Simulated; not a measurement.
## MnP₂Se, two films stacked

```
CELL_PARAMETERS angstrom
3.45194 0.03289 -0.05827
1.69749 -2.90997 -0.00845
-0.14742 -0.06044 8.85321
ATOMIC_POSITIONS crystal
P 0.23513 0.81939 0.10091
P 0.56986 0.18587 0.31586
Se 0.53049 0.34557 0.81130
Mn 0.87340 0.66400 0.56840
```

The numbers come from plane-wave PAW DFT: PBE, with U_eff = 3.05 eV on Mn d (all-electron-ortho-atomic projectors), spin-orbit coupling, 420 eV, 6×6×2 (shifted by 0.5, 0.5, 0 steps) k points, cold occupations (width 0.1168 eV). Nothing was relaxed.

Magnetic state (reached from a saved solution, and it need not be the lowest): Mn4 along (0.66, -0.75, 0.04).

- Forces: The largest is on P1: 2.38 eV/Å, components (-0.05, 0.11, 2.38). It makes 42° with the line to a nearest neighbour, P2 at 2.64 Å, pointing towards it.
- Moments: Mn4 4.69 μB of spin moment in Bader basins; net size 4.68 μB a cell.
- Electronic structure: It is a metal, with about 2.9 states/eV a cell as the mean within 0.25 eV of the Fermi level, mostly P p (45 %) and Se p (34 %).
- Stress: The pressure is -10.3 GPa (compression positive), so with the atoms held at these fractions the cell would first shrink; the forces are large, so a full relaxation may end otherwise. The principal stresses -18.7, -6.8, -5.5 GPa differ, so its shape would change too.

Origin: two films stacked, so it need not be a known compound. Caveats: the k mesh is coarse if the cell is a metal; atoms or cell far from equilibrium; the SCF threshold is loose for a stress.

Run time: the run behind this (4 atoms in its input) took 1.7 min (wall time) on 2 threads (processor not recorded). The program was a development build.
